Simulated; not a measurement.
# Structures of Ca$_{3}$V: which is lowest?

Plane-wave DFT with scalar-relativistic PAW potentials, cutoff 420 eV, Γ-centred meshes chosen by cell and gap, Gaussian smearing with energies taken to zero width. Every cell was relaxed (cell and atoms) in a run of its own, within the symmetry of its start. Functional: PBE.

Relaxed structures (starts from databases or built by putting these elements on another compound's sites):
A. Fm-3m, 4 atoms in the computed cell, a = 8.084 Å; sites (symmetry × multiplicity) Ca -43m × 8 + m-3m × 4, V m-3m × 4; start: built
B. Pm-3n, 8 atoms in the computed cell, a = 6.441 Å; sites (symmetry × multiplicity) Ca -4m.2 × 6, V m-3. × 2; start: built

Rank them by energy. Could pressure change the order?

| structure | group | E − E(lowest) (meV/atom) | V (Å³/atom) | gap on mesh (eV) |
| --- | --- | --- | --- | --- |
| A | Fm-3m | 0.0 | 33.02 | 0.00 |
| B | Pm-3n | 31 | 33.39 | 0.00 |

A is lowest, 31 meV/atom under B. The lowest is also the densest of these, so pressure wouldn't bring one of the others in at first order. Other structures may lie lower than all of these, and vibrations aren't counted.

Magnetic cells started from one order each; another order can shift an energy by tens of meV per atom.

Run times: of two timed runs behind this (PBE cell relaxation; inputs of 4 to 8 atoms), the shorter needed 78 s of wall time and the longer 2.1 min, on one thread of Arm Neoverse V2. Launch command: `dft run input.yaml --threads 1 --pin off --max-ram 2560MiB --backend cpu --events-out ev --progress --plain --runs-dir out`. The hosts were shared with other jobs. The program was a development build.
